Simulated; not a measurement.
An ordered 4-atom cell of AlGaN2 on the zincblende lattice (P-4m2), relaxed with r2SCAN in a plane-wave code. Space group P-4m2 (No. 115), tetragonal; a = 3.138 Å, c = 4.423 Å in the conventional setting, 10.89 Å³ an atom. Al has 4 N at 1.89 Å; N has 2 Al at 1.89 Å and 2 Ga at 1.95 Å; Ga has 4 N at 1.95 Å.

The axes x, y and z are those of this cell:
```yaml
crystal:
  lattice:
    - [3.13847, 0.00000, 0.00000]
    - [0.00000, 3.13847, 0.00000]
    - [0.00000, 0.00000, 4.42272]
  atoms:
    - { symbol: Al, position: [0.00000, 0.00000, 0.00000] }
    - { symbol: N, position: [0.00000, 0.50000, 0.23909] }
    - { symbol: Ga, position: [0.50000, 0.50000, 0.50000] }
    - { symbol: N, position: [0.50000, 0.00000, 0.76091] }
```

Unstrained: With PBE the gap is 2.852 eV and direct, at Γ. r2SCAN gives a direct gap of 3.369 eV at Γ. HSE06 gives a direct gap of 4.164 eV at Γ. Meshes: PBE 8×8×6, r2SCAN 8×8×6, HSE06 6×6×4. Strains are changes of length per length. After each strain the atoms were relaxed again with r2SCAN within the symmetry that the strain leaves, so tilts or polar shifts that break it weren't tested; points keep the names that they have in the unstrained zone. (Calculated; spin-unpolarised; the phase may be known or hypothetical.)

**Question.** Estimate what isotropic -3.59 % on every length does to the gap.

**Answer.** PBE: the gap goes from 2.852 to 3.365 eV (+0.513 eV); it turns from direct (Γ) to indirect (Γ → M); with r2SCAN the top three valence levels at Γ, grouped 2+1 from the top over 214 meV, become 2+1 over 293 meV. r2SCAN: the gap goes from 3.369 to 3.900 eV (+0.531 eV); it turns from direct (Γ) to indirect (Γ → M). HSE06: the gap goes from 4.164 to 4.570 eV (+0.406 eV); it turns from direct (Γ) to indirect (Γ → M). The r2SCAN energy rises by 89.7 meV an atom.

**Question.** Apply uniaxial +2.13 % along z, other directions held. How far does the gap move, against the unstrained cell?

**Answer.** PBE: the gap goes from 2.852 to 2.668 eV (-0.184 eV); with r2SCAN the top three valence levels at Γ, grouped 2+1 from the top over 214 meV, become 2+1 over 290 meV. r2SCAN: the gap goes from 3.369 to 3.177 eV (-0.192 eV). HSE06: the gap goes from 4.164 to 3.960 eV (-0.204 eV). The r2SCAN energy rises by 4.5 meV an atom.

The meshes of the hybrids are coarse, so their gaps aren't converged to the digits shown.

The splittings at Γ are without spin-orbit coupling, which regroups them where it is of like size or larger.

Wall times with 4 atoms in the input: PBE single point (2 runs), 1.7 to 1.8 s each on 4 threads; PBE band structure, 3.6 s on 2 threads; r2SCAN single point (3 runs), 3.8 to 6.2 s each on 2 to 4 threads; PBE relaxation, 16 s on 2 threads; r2SCAN relaxation, 19 s on 2 threads; HSE06 single point (3 runs), 31 to 44 s each on 2 to 4 threads. They ran on Arm Neoverse V2 (where recorded). Launch command of the longest: `dft run input.yaml --threads 2 --pin off --max-ram 2211MiB --backend cpu --events-out ev --progress --plain --runs-dir out`. This isn't a like-for-like benchmark. Some hosts were shared with other jobs. The program was a development build.
